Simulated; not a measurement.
Level of theory: DFT PBE, scalar-relativistic, plane waves, PAW. Settings: cutoff 420 eV, Γ-centred meshes spaced at most about 0.3 Å⁻¹, and about 0.25 Å⁻¹ or finer for metals (2π included), Gaussian smearing. No spin polarisation.

Each guess is relaxed in cell and atoms at zero pressure, on a coarse mesh first where it starts far from rest and then on a converged one. The steps can't lower the symmetry of the start, but it can rise. Energies are static (0 K, no zero-point motion).

Two unrelaxed guesses for B2Sb3Os:

Guess 1.

```xyz
6
Lattice="3.7035 0.0000 0.0000 0.0000 3.7035 0.0000 0.0000 0.0000 8.1242" Properties=species:S:1:pos:R:3 pbc="T T T"
B     0.0000    1.8517    5.9894
B     1.8517    0.0000    2.1348
Sb    1.8517    1.8517    0.0000
Sb    0.0000    1.8517    3.0661
Sb    1.8517    0.0000    5.0581
Os    0.0000    0.0000    0.0000
```

Guess 2.

```xyz
6
Lattice="3.3591 0.0000 0.0000 0.0000 3.3591 0.0000 0.0000 0.0000 10.0426" Properties=species:S:1:pos:R:3 pbc="T T T"
B     0.0000    0.0000    3.3569
B     0.0000    0.0000    6.6858
Sb    1.6795    1.6795    1.8452
Sb    1.6795    1.6795    5.0213
Sb    1.6795    1.6795    8.1974
Os    0.0000    0.0000    0.0000
```

Question: Where do they end, and which end is lower?

Answer: Guess 1 ends lower, by 0.30 eV/atom. Guess 1: P-4m2 at 18.6 Å³/atom → P-4m2 at 20.6 Å³/atom; Guess 2: P4/mmm at 18.9 Å³/atom → P4/mmm at 18.9 Å³/atom. The shortest distance is 2.26 Å (B–Sb) in the end of guess 1 and 1.65 Å (B–B) in the end of guess 2. The end of guess 1 holds Sb–Sb nets (shortest 2.97 Å); the end of guess 2 holds B–B pairs (shortest 1.65 Å). End of guess 1. Conventional cell: a = 4.049 Å, c = 7.535 Å. B is surrounded by 3 Sb at 2.26–2.31 Å and 2 Os at 2.31 Å; Sb on a site of symmetry 2mm is surrounded by 1 B at 2.26 Å and 4 Sb at 2.97 Å; Os is surrounded by 4 B at 2.31 Å and 4 Sb at 2.86 Å; 1 more site not described. End of guess 2. Conventional cell: a = 3.295 Å, c = 10.443 Å. Around B lie 1 B at 1.65 Å, 4 Sb at 2.47 Å, 4 B at 3.29 Å and 4 Sb at 3.58 Å; Sb on a site of symmetry 4mm has 4 Os at 2.87 Å, 6 Sb at 3.29–3.54 Å and 4 B at 3.58 Å; Os is surrounded by 8 Sb at 2.87 Å and 4 Os at 3.29 Å; 1 more site not described.

Ends held by symmetry can be saddle points. Even the lowest of the cells shown lies +0.74 eV/atom against the elements. No dispersion correction is applied, so the spacing and binding between layers, chains or molecules are poorly described (P4/mmm), and this can change margins and order among such cells. These runs have no spin–orbit coupling, which can matter for Os and Sb. Some types were kept out of the candidates beforehand, so the set may lack a known form.
